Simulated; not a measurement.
# HgS (rocksalt type): optical response by level

How does HgS (rocksalt type) absorb light if electrons and holes don't interact? The runs, in order: optics with PBE on 8×8×8; optics with r2SCAN on 8×8×8; optics with LDA on 8×8×8.

Method: plane waves, PAW; no local fields, no excitons.

1 further run of the same task is left out (it didn't finish).

## 1. The system as given

Symmetry: Fm-3m, No. 225, cubic system. The conventional cell has a = 5.515 Å, b = 5.515 Å, c = 5.515 Å, α = 90.00°, β = 90.00°, γ = 90.00°. Around Hg (site symmetry m-3m) lie 6 S at 2.76 Å. S (site symmetry m-3m) is surrounded by 6 Hg at 2.76 Å.

Coordinates:

```
CELL_PARAMETERS angstrom
0.00000 2.75732 2.75732
2.75732 0.00000 2.75732
2.75732 2.75732 0.00000
ATOMIC_POSITIONS crystal
Hg 0.00000 0.00000 0.00000
S 0.50000 0.50000 0.50000
```

Cell and atoms come from an earlier r2SCAN relaxation. No run includes spin-orbit coupling, which matters for Hg.

## 2. Optics, PBE

input.yaml reads:

```yaml
crystal:
  lattice:
    - [0.0, 2.7573210706, 2.7573210706]
    - [2.7573210706, 0.0, 2.7573210706]
    - [2.7573210706, 2.7573210706, 0.0]
  atoms:
    - { symbol: Hg, position: [0.0, 0.0, 0.0] }
    - { symbol: S, position: [0.5, 0.5, 0.5] }
kpoints:
  mp_grid: { grid: [8, 8, 8] }
hamiltonian:
  xc: pbe
scf:
  occupations: { method: fermi_dirac, width: 0.02 }
output:
  optics: { e_range: [0, 12], de: 0.05, sigma: 0.1, bands: auto }
  write_density: true
  write_potential: true
  elf: true
  volumetric_format: npy
```

Command:

```bash
$ dft run input.yaml --threads 4 --pin off --max-ram 3686MiB --backend cpu --events-out ev --progress --plain --runs-dir out
```

What it wrote:

```text
Warning: RAYON_NUM_THREADS=4 ignored (pool sized by the plan → 4); use --threads N
Engine: dft, aarch64-unknown-linux-gnu
Pseudopotentials: kind: paw
Pseudopotential: Hg, paw, valence charge 20, recommended cutoff 420 eV (normal), Hg.paw
Pseudopotential: S, paw, valence charge 6, recommended cutoff 420 eV (normal), S.paw
Functional definition: PBE
  parameter kappa = 0.804
  parameter beta = 0.06672455060314922
  exchange = pbe_x(kappa = kappa, mu = beta*pi^2/3)
  correlation = pbe_c(beta = beta)
Crystal: 2 atoms, lattice volume = 41.927 Å³
Basis set: ecut = 420 eV, 869 PW (Γ)
Bands: 17, of which v1, the nominal top of the filled ones, is band 13 counted from 1 (12 counted from 0)
Symmetry: 48 space group operations
Space group: Fm-3m (ITA 225), of the structure as read, at distance tolerance 3.5e-5 Å
k-points: 29 of 512
Non-local potential: Hg, projectors of the file, l = 0: 3, l = 1: 2, l = 2: 2, l = 3: 1
Non-local potential: S, projectors of the file, l = 0: 2, l = 1: 2, l = 2: 2
PAW form: soft (Blöchl's): semilocal exchange-correlation on the pseudo side does not see the compensation charge
PAW one-centre angular grid: Hg, 590 points (default); XC on 64 Gauss nodes
PAW one-centre angular grid: S, 110 points (default); XC on 64 Gauss nodes
Initial density: superposition of atomic densities (neutral atoms: chi_scale 0, normalization atom), corrected by the library's trained network
Initial wavefunctions: pseudopotential atomic-orbital guess
Functional: x = pbe(κ = 0.804, μ = 0.2195149727645171), c = pbe(β = 0.06672455060314922)
SCF iter   1: F=—  HF=-14715.453214 eV  |F-HF|=—  |Δ(HF+E_count)|=         —  Δρ=9.68e-4  dr2=5.09e-4  ethr=1.77e-3  ⟨swp⟩=5.6  Hψ=2438  notcnv=0
preconditioner: auto → none  [insulator: Δε(μ)=0.083 eV  Ē_g=11.438 eV  σ=0.020 eV  W_gap=0.77  n_scr=14 (ndim 8)  ℏωp=24.3 eV  f_vac=0.007  D(μ)=1.19/eV (n_scr^D=8)  ε∞_Penn≈5.5]
SCF iter   2: F=—  HF=-14715.454033 eV  |F-HF|=—  |Δ(HF+E_count)|=   8.18e-4  Δρ=4.60e-4  dr2=5.51e-5  ethr=1.96e-6  ⟨swp⟩=2.2  Hψ=1085  notcnv=0
SCF iter   3: F=—  HF=-14715.454061 eV  |F-HF|=—  |Δ(HF+E_count)|=   2.81e-5  Δρ=2.03e-4  dr2=1.12e-5  ethr=2.12e-7  ⟨swp⟩=2.0  Hψ=726  notcnv=0
SCF iter   4: F=—  HF=-14715.454074 eV  |F-HF|=—  |Δ(HF+E_count)|=   1.29e-5  Δρ=6.26e-5  dr2=7.15e-7  ethr=4.30e-8  ⟨swp⟩=2.0  Hψ=706  notcnv=0
SCF iter   5: F=—  HF=-14715.454074 eV  |F-HF|=—  |Δ(HF+E_count)|=   8.20e-7  Δρ=5.94e-6  dr2=1.00e-8  ethr=2.75e-9  ⟨swp⟩=2.0  Hψ=755  notcnv=0
SCF iter   6: F=—  HF=-14715.454074 eV  |F-HF|=—  |Δ(HF+E_count)|=   1.89e-8  Δρ=2.51e-6  dr2=2.84e-9  ethr=3.85e-11  ⟨swp⟩=2.0  Hψ=758  notcnv=0
SCF iter   7: F=—  HF=-14715.454074 eV  |F-HF|=—  |Δ(HF+E_count)|=  7.15e-10  Δρ=8.23e-7  dr2=2.64e-10  ethr=1.09e-11  ⟨swp⟩=2.1  Hψ=567  notcnv=0
SCF iter   8: F=-14715.454074 eV  HF=-14715.454074 eV  |F-HF|=0.00e0  |Δ(HF+E_count)|=  6.00e-11  Δρ=1.16e-7  dr2=5.15e-12  ethr=1.00e-12  ⟨swp⟩=1.2  Hψ=1362  notcnv=0
SCF 1 converged in 8 iterations: F = -14715.454074 eV  dr2 = 5.15e-12
NSCF: frozen V_eff on 29 k-points
Optics k sum: 0 of 29 k-points
[...]
output.optics: what the bands over the 60 summed would add to eps1, eps2 and the energy-loss function is held between a lower and an upper bound (4 Lanczos steps). eps1, eps2 and their loss function (loss_summed_bands) are given on every row as the summed bands alone make them. Along an axis, on a row where the two bounds hold the loss function to about 1 % of the greater of itself and 0.5 % of |1/eps|, its cell (loss_completed) is given, with the completed eps1 and eps2 that it is formed of (a cell that is left empty reads nan in the table and null in the record). The two bounds hold it so along every axis on all 240 rows up to 12.000 eV. The run works to bound the rows up to 38.044 eV and no higher ones: a peak of the loss function over that energy may be left empty with no warning. To have the run work for it, set output.optics.bands.spectra_wanted_up_to to a higher energy. perfect_screening_sum, loss_f_sum_n_eff and, beside carriers, perfect_screening_limit are those of loss_summed_bands: over the bounded function the two sums would run over rows that are not all bounded, and lack what the bands left out lay past the top of the energy grid. Bounded is said of the bands left out alone, which are those that the basis at basis.ecutwfc holds: it says nothing of that cutoff, of the k-point mesh, of what the sum inside its cells errs by (eps2_relative_error), of the factors of all_electron_strengths, nor of how far the SCF is converged. The bands left out are taken at the k-points, and what their mean over the points' cells stands off that by is in neither bound: the run's estimate of it, which the test of a row counts in, is 0.02 % of |eps| at the most among the values given; where the mean stood off by over 0.5 % the points' spread read 0.1 to 3 times that
SCF converged after 8 iterations
Free energy (F): -14715.454074 eV
Harris-Foulkes:  -14715.454074 eV  (|F-HF|=0.00e0)
Internal energy: -14715.452388 eV  (E = F + TS)
E sigma→0 (E₀):  -14715.453231 eV
Entropy (-TS):   -0.001686 eV (-0.843 meV/atom)
Fermi energy:    10.909867 eV
--- Per-component energies (eV) ---
  E_band       = -424.070002
  E_kinetic    = 708.646905
  E_local      = -2987.006525  (includes V_loc(G=0)·N_el)
  E_nonlocal   = 102.434846
  E_hartree    = 1273.043575
  E_xc         = -316.646068
  E_vxc        = -348.641394  (∫ρ·V_xc dr)
  E_paw        = -10544.609106  (= ΣΔE_a)
  E_vpaw       = -445.591865  (= ΣTr[D̂ρ^β])
  E_aug_tail   = 0.000922  (compensation charges beyond the density's cutoff)
  E_ewald      = -2951.316935
  E_smearing   = -0.001686  (= −TS)
  E_closure    = 0.000000  (closes the sum)
  Σ components = -14715.454074   (vs F -14715.454074, Δ=0.00e0)
--- Band table (eV; the first three rows and the last of 29) ---
  k-point 0: bands = ["-103.2771", "-51.7472", "-51.7472", "-51.7472", "-2.5174", "4.6089", "4.6089", "4.6089", "4.6140", "4.6140", "9.5684", "9.5684", "9.5684", "10.1458", "20.4592", "20.4592", "20.4592"]
  k-point 1: bands = ["-103.2770", "-51.7475", "-51.7472", "-51.7472", "-2.3760", "4.5072", "4.5072", "4.5644", "4.6592", "4.6592", "8.1293", "9.7738", "9.7738", "11.6526", "18.8388", "19.8485", "19.8485"]
  k-point 2: bands = ["-103.2770", "-51.7482", "-51.7473", "-51.7473", "-1.9945", "4.2752", "4.2752", "4.3544", "4.7822", "4.7822", "6.7980", "10.2726", "10.2726", "13.1746", "17.0059", "18.2287", "18.2287"]
  k-point 28: bands = ["-103.2770", "-51.7486", "-51.7486", "-51.7480", "-1.3658", "4.1937", "4.5287", "4.5287", "5.0797", "5.5210", "7.1978", "7.5098", "7.5098", "13.1634", "17.2645", "18.2827", "18.2827"]
```

It took 26 s on 4 threads of Arm Neoverse N1, shared host; peak memory 0.78 GiB.

From the head of optics.tsv:

```
# eps2_relative_error = 0.0032
# drude_weight_relative_error = 0.0074
# drude_damping_ev = 0e0
# drude_plasma_energy_squared_ev2(xx yy zz xy xz yz) = 22.891451 22.891451 22.891451 -0.000000 0.000000 0.000000
# drude_plasma_energy_ev(xx yy zz) = 4.784501 4.784501 4.784501
# f_sum_n_eff(xx yy zz) = 22.055388 22.055388 22.055388 of n_electrons = 26.000000
# n_bands = 60
# n_bands_set_by = photon_energy
# valid_up_to_ev = 50.077290
```

The dielectric function from optics.tsv (isotropic), one row in 8 (narrow peaks fall between the rows):

```
E (eV)  ε₂ xx     ε₁ xx
  0.05  24.86  -9100.80
  0.45   1.69   -105.23
  0.85   0.14    -18.95
  1.25   0.88      1.33
  1.65   2.57      8.61
  2.05   4.90     17.48
  2.45  16.45     17.69
  2.85  23.68     11.71
  3.25  28.27     -0.06
  3.65  15.09    -11.75
  4.05   7.46     -6.64
  4.45   6.95     -3.98
  4.85   5.70     -3.53
  5.25   4.34     -2.94
  5.65   2.98     -2.00
  6.05   3.03     -0.43
  6.45   3.49      0.03
  6.85   3.58     -0.13
  7.25   3.26     -0.27
  7.65   2.81      0.03
  8.05   2.79      0.59
  8.45   2.84      0.92
  8.85   4.25      1.79
  9.25   5.11     -1.17
  9.65   2.74     -1.19
 10.05   2.31     -0.25
 10.45   2.87     -0.31
 10.85   2.77     -0.54
 11.25   2.02     -0.55
 11.65   1.99     -0.21
```

Tallest peaks of ε₂: 37.2 at 0.10 eV, 28.3 at 3.25 eV, 7.1 at 4.40 eV. The bands are partly filled, so the low end hangs on the mesh and the damping.

## 3. Optics, r2SCAN

Changes to input.yaml since step 2:

```diff
@@ -11,3 +11,3 @@
 hamiltonian:
-  xc: pbe
+  xc: r2scan
 scf:
@@ -16,5 +16 @@
   optics: { e_range: [0, 12], de: 0.05, sigma: 0.1, bands: auto }
-  write_density: true
-  write_potential: true
-  elf: true
-  volumetric_format: npy
```

Command:

```bash
$ dft run input.yaml --threads 4 --pin off --max-ram 3686MiB --backend cpu --events-out ev --progress --plain --runs-dir out
```

What it wrote:

```text
Warning: RAYON_NUM_THREADS=4 ignored (pool sized by the plan → 4); use --threads N
[... 2 set-up lines as earlier in the session ...]
Pseudopotential: Hg, paw, valence charge 20, recommended cutoff 500 eV (meta_gga), Hg.paw
Pseudopotential: S, paw, valence charge 6, recommended cutoff 500 eV (meta_gga), S.paw
Functional definition: r2SCAN
  parameter k0 = 0.174
  parameter k1 = 0.065
  parameter a1 = 4.9479
  exchange = r2scan_x(k0 = k0, k1 = k1, a1 = a1)
  correlation = r2scan_c
Crystal: 2 atoms, lattice volume = 41.927 Å³
Basis set: ecut = 500 eV, 1067 PW (Γ), exchange–correlation on 120×120×120 points (64 copies of the dense FFT grid, shifted against one another)
Bands: 17, of which v1, the nominal top of the filled ones, is band 13 counted from 1 (12 counted from 0)
[... 2 set-up lines as earlier in the session ...]
k-points: 29 of 512
[... 3 set-up lines as earlier in the session ...]
PAW frozen core: Hg, regenerated for the run's functional (the file was generated under x = pbe(κ = 0.804, μ = 0.2195149727645171), c = pbe(β = 0.06672455060314922))
PAW frozen core: S, regenerated for the run's functional (the file was generated under x = pbe(κ = 0.804, μ = 0.2195149727645171), c = pbe(β = 0.06672455060314922))
PAW one-centre angular grid: Hg, 590 points (default); XC on 160 Gauss nodes
PAW one-centre angular grid: S, 302 points (default); XC on 160 Gauss nodes
[... 2 set-up lines as earlier in the session ...]
Functional: x = r2scan, c = r2scan; τ floored in thin density (d = 2e-4 eV/Å³)
SCF iter   1: F=—  HF=-14733.762121 eV  |F-HF|=—  |Δ(HF+E_count)|=         —  Δρ=7.93e-3  dr2=1.96e-2  dr2_τ=1.96e-2  ethr=1.77e-3  ⟨swp⟩=5.8  Hψ=2490  notcnv=0
preconditioner: auto → none  [insulator: Δε(μ)=0.081 eV  Ē_g=12.176 eV  σ=0.020 eV  W_gap=0.76  n_scr=14 (ndim 8)  ℏωp=24.3 eV  f_vac=0.007  D(μ)=1.21/eV (n_scr^D=14)  ε∞_Penn≈5.0]
SCF iter   2: F=—  HF=-14733.765546 eV  |F-HF|=—  |Δ(HF+E_count)|=   3.42e-3  Δρ=3.83e-3  dr2=3.42e-3  dr2_τ=1.29e-3  ethr=7.53e-5  ⟨swp⟩=2.5  Hψ=1093  notcnv=0
SCF iter   3: F=—  HF=-14733.765231 eV  |F-HF|=—  |Δ(HF+E_count)|=   3.15e-4  Δρ=1.97e-3  dr2=5.36e-4  dr2_τ=7.96e-5  ethr=1.32e-5  ⟨swp⟩=2.0  Hψ=803  notcnv=0
SCF iter   4: F=—  HF=-14733.765323 eV  |F-HF|=—  |Δ(HF+E_count)|=   9.17e-5  Δρ=4.05e-4  dr2=3.03e-5  dr2_τ=3.72e-6  ethr=2.06e-6  ⟨swp⟩=1.0  Hψ=493  notcnv=0
SCF iter   5: F=—  HF=-14733.765326 eV  |F-HF|=—  |Δ(HF+E_count)|=   3.59e-6  Δρ=4.23e-5  dr2=3.42e-7  dr2_τ=6.74e-8  ethr=1.16e-7  ⟨swp⟩=2.0  Hψ=746  notcnv=0
SCF iter   6: F=—  HF=-14733.765322 eV  |F-HF|=—  |Δ(HF+E_count)|=   4.61e-6  Δρ=9.26e-6  dr2=2.53e-8  dr2_τ=4.27e-9  ethr=1.31e-9  ⟨swp⟩=2.0  Hψ=871  notcnv=0
SCF iter   7: F=—  HF=-14733.765322 eV  |F-HF|=—  |Δ(HF+E_count)|=   3.10e-9  Δρ=4.07e-7  dr2=4.10e-11  dr2_τ=1.45e-11  ethr=9.72e-11  ⟨swp⟩=2.1  Hψ=815  notcnv=0
SCF iter   8: F=-14733.765322 eV  HF=-14733.765322 eV  |F-HF|=1.46e-11  |Δ(HF+E_count)|=  1.78e-10  Δρ=7.47e-8  dr2=7.57e-13  dr2_τ=6.91e-13  ethr=1.00e-12  ⟨swp⟩=3.0  Hψ=1250  notcnv=0
SCF 1 converged in 8 iterations: F = -14733.765322 eV  dr2 = 7.57e-13
NSCF: frozen V_eff on 29 k-points
Optics k sum: 0 of 29 k-points
[...]
output.optics: what the bands over the 60 summed would add to eps1, eps2 and the energy-loss function is held between a lower and an upper bound (5 Lanczos steps). eps1, eps2 and their loss function (loss_summed_bands) are given on every row as the summed bands alone make them. Along an axis, on a row where the two bounds hold the loss function to about 1 % of the greater of itself and 0.5 % of |1/eps|, its cell (loss_completed) is given, with the completed eps1 and eps2 that it is formed of (a cell that is left empty reads nan in the table and null in the record). The two bounds hold it so along every axis on all 240 rows up to 12.000 eV. Under auto the run first worked up to 38.044 eV and, since the loss function's greatest value, with its upper flank down to half of it, did not stand under that energy, then up to 39.300 eV. The run works to bound the rows up to 39.300 eV and no higher ones: a peak of the loss function over that energy may be left empty with no warning. To have the run work for it, set output.optics.bands.spectra_wanted_up_to to a higher energy. perfect_screening_sum, loss_f_sum_n_eff and, beside carriers, perfect_screening_limit are those of loss_summed_bands: over the bounded function the two sums would run over rows that are not all bounded, and lack what the bands left out lay past the top of the energy grid. Bounded is said of the bands left out alone, which are those that the basis at basis.ecutwfc holds: it says nothing of that cutoff, of the k-point mesh, of what the sum inside its cells errs by (eps2_relative_error), of the factors of all_electron_strengths, nor of how far the SCF is converged. The bands left out are taken at the k-points, and what their mean over the points' cells stands off that by is in neither bound: the run's estimate of it, which the test of a row counts in, is 0.06 % of |eps| at the most among the values given; where the mean stood off by over 0.5 % the points' spread read 0.1 to 3 times that
SCF converged after 8 iterations
Free energy (F): -14733.765322 eV
Harris-Foulkes:  -14733.765322 eV  (|F-HF|=1.46e-11)
Internal energy: -14733.763727 eV  (E = F + TS)
E sigma→0 (E₀):  -14733.764524 eV
Entropy (-TS):   -0.001595 eV (-0.798 meV/atom)
Fermi energy:    10.675508 eV
--- Per-component energies (eV) ---
  E_band       = -448.931350
  E_kinetic    = 708.358903
  E_local      = -2991.748503  (includes V_loc(G=0)·N_el)
  E_nonlocal   = 104.243227
  E_hartree    = 1276.654762
  E_xc         = -298.679523
  E_vxc        = -382.107484  (∫ρ·V_xc dr)
  E_paw        = -10581.017344  (= ΣΔE_a)
  E_vpaw       = -465.034909  (= ΣTr[D̂ρ^β])
  E_aug_tail   = 0.000380  (compensation charges beyond the density's cutoff)
  E_vtau       = 24.047535  (kinetic-family band-sum trace: ∫τ·v_τ [+ j·A + Jᵃ·Aᵃ] dr)
  E_ewald      = -2951.316935
  E_core_change = -0.258694  (= ΣΔE_core)
  E_smearing   = -0.001595  (= −TS)
  E_closure    = 0.000000  (closes the sum)
  Σ components = -14733.765322   (vs F -14733.765322, Δ=0.00e0)
--- Band table (eV; the first three rows and the last of 29) ---
  k-point 0: bands = ["-105.8341", "-53.6984", "-53.6984", "-53.6984", "-3.2843", "4.1229", "4.1229", "4.1229", "4.1281", "4.1281", "9.2822", "9.2822", "9.2822", "10.2846", "20.7402", "20.7402", "20.7402"]
  k-point 1: bands = ["-105.8341", "-53.6987", "-53.6984", "-53.6984", "-3.1399", "4.0163", "4.0163", "4.0793", "4.1724", "4.1724", "7.9169", "9.4965", "9.4965", "11.7204", "19.1009", "20.1577", "20.1577"]
  k-point 2: bands = ["-105.8341", "-53.6995", "-53.6985", "-53.6985", "-2.7514", "3.7735", "3.7735", "3.8793", "4.2933", "4.2933", "6.5137", "10.0157", "10.0157", "13.3142", "17.2358", "18.4991", "18.4991"]
  k-point 28: bands = ["-105.8341", "-53.6998", "-53.6998", "-53.6993", "-2.1279", "3.6909", "4.0504", "4.0504", "4.5840", "5.0718", "6.9577", "7.1863", "7.1863", "13.1519", "17.5849", "18.5503", "18.5503"]
```

It took 80 s on 4 threads of Arm Neoverse N1, shared host; peak memory 0.72 GiB.

optics.tsv begins:

```
# eps2_relative_error = 0.0010
# drude_weight_relative_error = 0.0091
# drude_damping_ev = 0e0
# drude_plasma_energy_squared_ev2(xx yy zz xy xz yz) = 18.534336 18.534336 18.534336 -0.000000 0.000000 0.000000
# drude_plasma_energy_ev(xx yy zz) = 4.305152 4.305152 4.305152
# f_sum_n_eff(xx yy zz) = 22.948622 22.948622 22.948622 of n_electrons = 26.000000
# n_bands = 60
# n_bands_set_by = photon_energy
# valid_up_to_ev = 51.540521
```

The dielectric function from optics.tsv (isotropic), one row in 15 (narrow peaks fall between the rows):

```tsv
E (eV)	ε₂ xx	ε₁ xx
0.05	24.12	-7363.90
0.80	0.12	-17.88
1.55	1.57	6.86
2.30	6.32	18.09
3.05	19.54	12.36
3.80	20.62	-8.12
4.55	6.63	-4.10
5.30	5.28	-2.74
6.05	2.82	-1.46
6.80	3.39	0.26
7.55	3.36	-0.09
8.30	2.61	0.32
9.05	2.86	1.16
9.80	4.29	-1.27
10.55	2.11	-0.29
11.30	2.78	-0.37
```

Tallest peaks of ε₂: 34.6 at 0.10 eV, 25.8 at 3.60 eV, 6.6 at 4.70 eV. The bands are partly filled, so the low end hangs on the mesh and the damping.

(Continued in part 2 of 2.)
